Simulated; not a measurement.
# Copper, fcc under r²SCAN: testing the Fermi-Dirac smearing

How small must the Fermi-Dirac smearing width be for energy and pressure to settle? The geometry was relaxed under r²SCAN beforehand and stays fixed; 6 values are run, from 0.01 to 1.0 eV. Wanted are the values from which on the energy stays within 10 and 1 meV/atom, and the pressure within 0.5 GPa, of the narrowest run. Within the series other settings stay, but some runs also write fields, which adds to their time. Spin polarisation is left out.

Method: DFT r²SCAN, plane waves with PAW, scalar-relativistic.

### 1 The starting structure

The structure is cubic, space group Fm-3m (No. 225). Conventional cell: a = 3.576 Å, b = 3.576 Å, c = 3.576 Å, α = 90.00°, β = 90.00°, γ = 90.00°. Cu (site symmetry m-3m) has 12 Cu at 2.53 Å as nearest neighbours.

As a file:

```
CELL_PARAMETERS angstrom
0.00000 1.78813 1.78813
1.78813 0.00000 1.78813
1.78813 1.78813 0.00000
ATOMIC_POSITIONS crystal
Cu 0.00000 0.00000 0.00000
```

### 2 Width 0.01 eV

The run at 0.01 eV.

Input file input.yaml:

```yaml
crystal:
  lattice:
    - [0.0, 1.7881324402, 1.7881324402]
    - [1.7881324402, 0.0, 1.7881324402]
    - [1.7881324402, 1.7881324402, 0.0]
  atoms:
    - { symbol: Cu, position: [0.0, 0.0, 0.0] }
hamiltonian:
  xc: r2scan
  pseudopotentials:
    kind: paw
    paw:
      Cu: "pseudopotentials/Cu.paw"
basis:
  ecutwfc: 500
  fft_grid_basis: typed
kpoints:
  mp_grid: { grid: [15, 15, 15], shift: [0, 0, 0] }
magnetization:
  spin_polarized: false
scf:
  occupations: { method: fermi_dirac, width: 0.01 }
  lower_state_search: "off"
output:
  stress: true
```

Run with:

```sh
$ dft run input.yaml --threads 2 --pin off --max-ram 5120MiB --backend cpu --events-out ev --progress --plain --runs-dir out
```

### 3 Width 0.03 eV

The run at 0.03 eV.

Changes to input.yaml since step 2:

```diff
@@ -21,3 +21,3 @@
 scf:
-  occupations: { method: fermi_dirac, width: 0.01 }
+  occupations: { method: fermi_dirac, width: 0.03 }
   lower_state_search: "off"
```

### 4 Width 0.2 eV

The run at 0.2 eV.

Changes to input.yaml since step 3:

```diff
@@ -21,3 +21,3 @@
 scf:
-  occupations: { method: fermi_dirac, width: 0.03 }
+  occupations: { method: fermi_dirac, width: 0.2 }
   lower_state_search: "off"
```

### 5 Width 0.3 eV

The run at 0.3 eV.

Changes to input.yaml since step 4:

```diff
@@ -21,3 +21,3 @@
 scf:
-  occupations: { method: fermi_dirac, width: 0.2 }
+  occupations: { method: fermi_dirac, width: 0.3 }
   lower_state_search: "off"
```

### 6 Width 0.6 eV

The run at 0.6 eV.

Changes to input.yaml since step 5:

```diff
@@ -21,3 +21,3 @@
 scf:
-  occupations: { method: fermi_dirac, width: 0.3 }
+  occupations: { method: fermi_dirac, width: 0.6 }
   lower_state_search: "off"
```

### 7 Width 1.0 eV

The run at 1.0 eV.

Changes to input.yaml since step 6:

```diff
@@ -21,3 +21,3 @@
 scf:
-  occupations: { method: fermi_dirac, width: 0.6 }
+  occupations: { method: fermi_dirac, width: 1.0 }
   lower_state_search: "off"
@@ -25 +25,5 @@
   stress: true
+  write_density: true
+  write_potential: true
+  elf: true
+  volumetric_format: npy
```

(Steps that only read results are left out.)

Before running it: what results should come out?

The runs gave:

| quantity | value |
| --- | --- |
| E(σ → 0) stays within 10 meV/atom of 0.01 eV | up to 0.3 eV |
| E(σ → 0) stays within 1 meV/atom | up to 0.2 eV |
| pressure stays within 0.5 GPa | up to 0.2 eV |
| pressure at 0.01 eV | -0.17 GPa |
| energy of a separate run on a finer mesh (25×25×25) | -0.3 meV/atom from 0.01 eV |

What this shows: The far end, 1.0 eV, lies +110.5 meV/atom and +10.4 GPa from the yardstick. The free energy F moves by -750.9 meV/atom over the range, and the estimate for σ → 0 by +110.5. In theory F falls as the square of the width under this scheme, but here the ratio is not steady: the mesh at narrow widths, or a density of states that varies over the wide ones, can both cause that. The mesh (15×15×15) is fixed, so the narrowest widths carry a k-point error of their own. A run on a finer mesh agrees with the yardstick to 1 meV/atom. The cell taken over is 3 % smaller than the measured one (11.81 Å³/atom, COD).

Run times: 7 timed runs behind this took 1.4 to 4.3 s of wall time each (median 1.5 s), on 2 threads of Arm Neoverse V2. The hosts were shared, and the program was a development build.
